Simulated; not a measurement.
This log comes from an electronic-structure code, run on HfTe2 built on the CdI2 prototype. Cell and atoms come from a relaxation with r2SCAN+rVV10.

The cell:
```xyz
3
Lattice="3.9743 0.0000 0.0000 -1.9872 3.4419 0.0000 0.0000 0.0000 6.7601" Properties=species:S:1:pos:R:3 pbc="T T T"
Hf    0.0000    0.0000    0.0000
Te    0.0000    2.2946    1.7447
Te    1.9872    1.1473    5.0153
```

The log, with set-up remarks and timings taken out:
```
scf.n_extra_bands = 4 over 29 filled bands (N_el = 58.0): the run solves 33 bands
Functional definition: PBE
Crystal: 3 atoms, lattice volume = 92.471 Å³
Basis set: ecut = 420 eV, 1823 PW (Γ)
Symmetry: 12 space group operations
Space group: P-3m1 (ITA 164)
k-points: 69 of 576
preconditioner: auto → LDOS  [metal: Δε(μ)=0.036 eV  σ=0.020 eV  ℏωp=21.2 eV  β→1.0]
SCF 1 converged in 6 iterations: F = -29683.737213 eV  dr2 = 3.29e-8
NSCF: frozen V_eff on 93 k-points
Free energy (F): -29683.737213 eV
Internal energy: -29683.736047 eV  (E = F + TS)
E sigma→0 (E₀):  -29683.736630 eV
Entropy (-TS):   -0.001166 eV (-0.389 meV/atom)
Fermi energy:    10.959398 eV
--- Per-component energies (eV) ---
  E_band       = -664.119231
  E_kinetic    = 781.911244
  E_local      = -10092.240853
  E_nonlocal   = -1864.463527
  E_hartree    = 5159.644296
  E_xc         = -547.892263
  E_vxc        = -473.590891
  E_paw        = -16251.648355
  E_vpaw       = 664.972633
  E_ewald      = -6869.046170
  E_smearing   = -0.001166
--- Forces (eV/Å), atoms counted from 1 ---
  atom   1  Hf      0.00000      0.00000      0.00000
  atom   2  Te      0.00000      0.00000      0.18223
  atom   3  Te      0.00000      0.00000    -0.18223
--- Stress (GPa, compression-positive) ---
        0.919435       0.000000       0.000000
        0.000000       0.919435       0.000000
        0.000000       0.000000       1.894090
  P = ⅓ Tr σ = 1.2443 GPa (12.443 kbar)
--- Band table (eV; the first three rows and the last of 69) ---
  k-point 0: bands = […, 5.7651, 8.7400, 8.7400, 11.0000, 11.2933, 11.2933, 11.7828, 11.8409, 11.8409, 14.8321]
  k-point 1: bands = […, 6.2799, 8.7694, 8.7694, 9.7501, 11.1813, 11.1813, 11.8300, 11.8300, 12.2011, 15.0664]
  k-point 2: bands = […, 7.1302, 8.5306, 8.8004, 8.8004, 11.0749, 11.0749, 11.8181, 11.8181, 12.3227, 15.3230]
  k-point 68: bands = […, 6.8090, 7.0366, 7.0366, 8.0561, 8.9618, 8.9618, 12.4658, 12.7224, 12.7224, 15.3108]
```

Task: Reconstruct the input, leaving the band path aside.

Result:
```yaml
crystal:
  # lattice and atoms as above
kpoints:
  mp_grid: { grid: [12, 12, 4] }
hamiltonian:
  xc: pbe
scf:
  occupations: { method: fermi_dirac, width: 0.02 }
  n_extra_bands: 4
output:
  forces: true
  stress: true
  eigenvalues: true
```
A single point prints forces and stress when the output block asks for them. Not every key shows in the log; this is the file that was used.

PBE gives no gap: the lowest nominally empty band dips 0.47 eV below the top of the last filled one (its bottom at L, the top at Γ), so the cell is a metal or semimetal at this level.

Calculated for a static, non-magnetic cell.

Spin-orbit coupling is left out, which matters wherever the heavy atoms make up the band edges.

Timing: 3 timed runs behind this (inputs of 3 atoms) took 8.8 to 81 s of wall time each, on 2 threads (processor not recorded). For example: PBE band structure, 8.8 s; r2SCAN+rVV10 relaxation, 81 s. Each time covers all that its run computed. The program was a development build.
